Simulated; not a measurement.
An input:

```yaml
crystal:
  lattice:
    - [14.0, 0.0, 0.0]
    - [0.0, 14.4, 0.0]
    - [0.0, 0.0, 14.8]
  atoms:
    - { symbol: Pa, position: [0.5, 0.5, 0.5], spin: 5.0 }
  symmetry: { detect: false, time_reversal: true }
hamiltonian:
  xc: rpbe
  pseudopotentials:
    kind: paw
    paw:
      Pa: "pseudopotentials/Pa.paw"
basis:
  ecutwfc: 420
  fft_grid_basis: typed
kpoints:
  mp_grid: { grid: [1, 1, 1], shift: [0, 0, 0] }
magnetization:
  spin_polarized: true
scf:
  occupations: { method: fermi_dirac, width: 0.01 }
```

and its output:

```
Warning: where an SCF of this run starts from atoms to list the orders of its open shells, Pa (site 0, from 0) starts with 1.24 μB on its 5f shell and 1.76 μB on its 6d shell, in the place of the 5.00 μB that the deck gives it: its open shells can hold no more by Hund's first rule. To start from spheres of the given moment, type scf.initial_density.shell_occupations: []
band count auto-derived: 16 (N_el = 13.0; filled up to band 7; 13 by the electrons, moments and atoms)
Engine: dft, aarch64-unknown-linux-gnu
Pseudopotentials: kind: paw
Pseudopotential: Pa, paw, valence charge 13, recommended cutoff 420 eV (normal) 
Functional definition: RPBE
  parameter kappa = 0.804
  parameter beta = 0.06672455060314922
  exchange = rpbe_x(kappa = kappa, mu = beta*pi^2/3)
  correlation = pbe_c(beta = beta)
Crystal: 1 atoms, lattice volume = 2983.680 Å³
Basis set: ecut = 420 eV, 58327 PW (Γ)
Bands: 16, of which v1, the nominal top of the filled ones, is band 7 counted from 1 (6 counted from 0)
Symmetry: 1 space group operations
k-points: 1
Non-local potential: Pa, projectors of the file, l = 0: 3, l = 1: 2, l = 2: 2, l = 3: 3
PAW form: soft (Blöchl's): semilocal exchange-correlation on the pseudo side does not see the compensation charge
PAW frozen core: Pa, regenerated for the run's functional, and the local potential with it (the file was generated under x = pbe(κ = 0.804, μ = 0.2195149727645171), c = pbe(β = 0.06672455060314922))
PAW one-centre angular grid: Pa, 590 points (default); XC on 64 Gauss nodes
Initial density: superposition of atomic densities (neutral atoms: chi_scale 0, normalization atom)
Starting moments: Σ|m| = 5 μB on 1 of 1 site
Initial wavefunctions: pseudopotential atomic-orbital guess
Functional: x = rpbe, c = pbe(β = 0.06672455060314922)
iter 1 solved again at ethr=1.03e-3 eV; its pass at ethr=3.10e-3 eV (dr2=1.34e-1 eV) is discarded
SCF iter   1: F=—  HF=-13658.738344 eV  |F-HF|=—  |Δ(HF+E_count)|=         —  Δρ=1.76e-3 (↑1.76e-3 ↓1.46e-4)  dr2=1.33e-1  dr2_m=2.15e-2  M=3.000 μB ∫|m|=3.001 μB  β_m=0.30  ethr=1.03e-3  ⟨swp⟩=3.5  Hψ=437  notcnv=0
Mixer restart at iter 1: flushing history
automatic band count: the SCF goes on with 23 bands, as 16 were too few: the levels above may hold too much charge
spin=Collinear: Resta preconditioning applied to the charge; magnetization (m = ρ↑ − ρ↓) channel mixes plain (no charge-response kernel on spin).
SCF iter   2: F=—  HF=-13658.842604 eV  |F-HF|=—  |Δ(HF+E_count)|=   1.04e-1  Δρ=1.33e-3 (↑1.33e-3 ↓1.28e-4)  dr2=5.85e-2  dr2_m=1.38e-2  M=3.000 μB ∫|m|=3.001 μB  β_m=0.65  ethr=1.03e-3  ⟨swp⟩=3.5  Hψ=88  notcnv=0
...
Mixer restart at iter 48: flushing history
iteration 48: the SCF's residuals had fallen too slowly under its mixing. It goes on by minimising its free energy, and can end on another state than longer mixing would; under `scf.algorithm: density_mixing` no SCF does so, but by `scf.convergence.dm_fallback`
SCF iter  49: F=—  HF=-13660.045381 eV  |F-HF|=—  |Δ(HF+E_count)|=   1.36e-5  Δρ=3.47e-6 (↑3.47e-6 ↓2.90e-6)  dr2=1.17e-7  dr2_m=2.10e-7  M=3.000 μB ∫|m|=3.501 μB  ethr=1.68e-9  ⟨swp⟩=15.0  Hψ=438  notcnv=0
SCF iter  50: F=—  HF=-13660.045493 eV  |F-HF|=—  |Δ(HF+E_count)|=   1.13e-4  Δρ=1.52e-5 (↑1.52e-5 ↓5.26e-6)  dr2=1.90e-5  dr2_m=1.20e-6  M=3.000 μB ∫|m|=3.500 μB  ethr=9.01e-10  ⟨swp⟩=10.0  Hψ=340  notcnv=0
SCF iter  51: F=—  HF=-13660.045507 eV  |F-HF|=—  |Δ(HF+E_count)|=   1.33e-5  Δρ=4.88e-6 (↑4.88e-6 ↓1.70e-6)  dr2=1.29e-6  dr2_m=1.43e-7  M=3.000 μB ∫|m|=3.499 μB  ethr=9.01e-10  ⟨swp⟩=7.0  Hψ=285  notcnv=0
SCF iter  52: F=—  HF=-13660.045515 eV  |F-HF|=—  |Δ(HF+E_count)|=   8.38e-6  Δρ=3.64e-6 (↑3.64e-6 ↓1.78e-6)  dr2=4.37e-7  dr2_m=1.15e-7  M=3.000 μB ∫|m|=3.500 μB  ethr=9.01e-10  ⟨swp⟩=7.0  Hψ=271  notcnv=0
SCF iter  53: F=—  HF=-13660.045520 eV  |F-HF|=—  |Δ(HF+E_count)|=   4.60e-6  Δρ=2.55e-6 (↑2.55e-6 ↓9.67e-7)  dr2=3.88e-7  dr2_m=3.49e-8  M=3.000 μB ∫|m|=3.500 μB  ethr=9.01e-10  ⟨swp⟩=7.0  Hψ=278  notcnv=0
SCF iter  54: F=—  HF=-13660.045520 eV  |F-HF|=—  |Δ(HF+E_count)|=   1.95e-7  Δρ=1.06e-6 (↑1.06e-6 ↓3.37e-7)  dr2=4.73e-8  dr2_m=6.36e-9  M=3.000 μB ∫|m|=3.500 μB  ethr=7.69e-10  ⟨swp⟩=3.5  Hψ=170  notcnv=0
SCF iter  55: F=-13660.045520 eV  HF=-13660.045520 eV  |F-HF|=7.36e-9  |Δ(HF+E_count)|=   8.01e-8  Δρ=5.13e-7 (↑5.13e-7 ↓2.13e-7)  dr2=1.52e-8  dr2_m=1.48e-9  M=3.000 μB ∫|m|=3.500 μB  ethr=3.64e-10  ⟨swp⟩=2.0  Hψ=157  notcnv=0
SCF iter  56: F=-13660.045520 eV  HF=-13660.045520 eV  |F-HF|=7.45e-9  |Δ(HF+E_count)|=  8.19e-11  Δρ=5.15e-7 (↑5.15e-7 ↓2.11e-7)  dr2=1.53e-8  dr2_m=1.49e-9  M=3.000 μB ∫|m|=3.500 μB  ethr=1.17e-10  ⟨swp⟩=1.0  Hψ=122  notcnv=0
SCF 1 converged in 56 iterations: F = -13660.045520 eV  dr2 = 1.53e-8
iteration 56: the least curvature of the free energy that was read at this close is 0.001 (0.039 in the run's own bands): near zero (its residual is 0.007), and the free energy falls along no way that was tried (none was if the reading's last walks met no value under 0.05)
SCF converged after 56 iterations
Stability not told: the SCF's own minimisation came to no verdict on its close, and a probe of this close did not settle it; the lowest value that the minimisation read is 2.1e-2 (residual 1.6e-2): no lower mode is shown, and none is ruled out
Magnetization: 3.0000 μB (8.0000 up, 5.0000 down)
Absolute magnetization: 3.4941 μB (∫|ρ↑−ρ↓|, with the PAW one-centre terms)
Spin contamination: 0.2023 ħ² per cell (⟨S²⟩ above its minimum at these occupations)
Per-site moments (μB) at R_I (Å): [(2.9999556422052804, 5.775)]
Free energy (F): -13660.045520 eV
Harris-Foulkes:  -13660.045520 eV  (|F-HF|=7.45e-9)
Internal energy: -13660.045520 eV  (E = F + TS)
E sigma→0 (E₀):  -13660.045520 eV
Fermi energy:    -2.557622 eV
--- Per-component energies (eV) ---
  E_band       = -236.151988
  E_kinetic    = 237.101299
  E_local      = -1906.660586  (includes V_loc(G=0)·N_el)
  E_nonlocal   = 217.730935
  E_hartree    = 748.447002
  E_xc         = -221.091768
  E_vxc        = -159.101613  (∫ρ·V_xc dr)
  E_paw        = -12495.915821  (= ΣΔE_a)
  E_vpaw       = -122.117436  (= ΣTr[D̂ρ^β])
  E_aug_tail   = 0.000004  (compensation charges beyond the density's cutoff)
  E_ewald      = -239.619320
  E_core_change = -0.037266  (= ΣΔE_core)
  E_smearing   = -0.000000  (= −TS)
  E_closure    = 0.000000  (closes the sum)
  Σ components = -13660.045520   (vs F -13660.045520, Δ=0.00e0)
--- Band table (eV) ---
  k-point 0 ↑: bands = ["-45.4670", "-22.3458", "-22.3442", "-22.2593", "-3.9429", "-2.7818", "-2.7550", "-2.7397", "-2.3776", "-2.2823", "-2.1563", "-2.1101", "-2.0964", "-1.9936", "-1.9805", "-1.9767", "-1.8416", "-1.0044", "-0.9990", "-0.7633", "-0.1150", "0.4699", "0.5412"]
  k-point 0 ↓: bands = ["-44.3007", "-21.3977", "-21.1773", "-21.1261", "-3.5146", "-1.6956", "-1.6323", "-1.5967", "-1.5324", "-1.5086", "-1.4502", "-1.3907", "-1.3580", "-1.1896", "-0.9927", "-0.8456", "-0.7484", "-0.6906", "-0.5097", "-0.5084", "-0.0596", "0.5451", "0.6118"]
```

Command:

```sh
dft run input.yaml --threads 4 --pin off --max-ram 8192MiB --backend cpu --events-out ev --progress --plain --runs-dir out
```

On 4 threads of Arm Neoverse V2 (shared host) this took about 87 s of wall time and 330 s of CPU time, with 1.6 GiB at the peak.
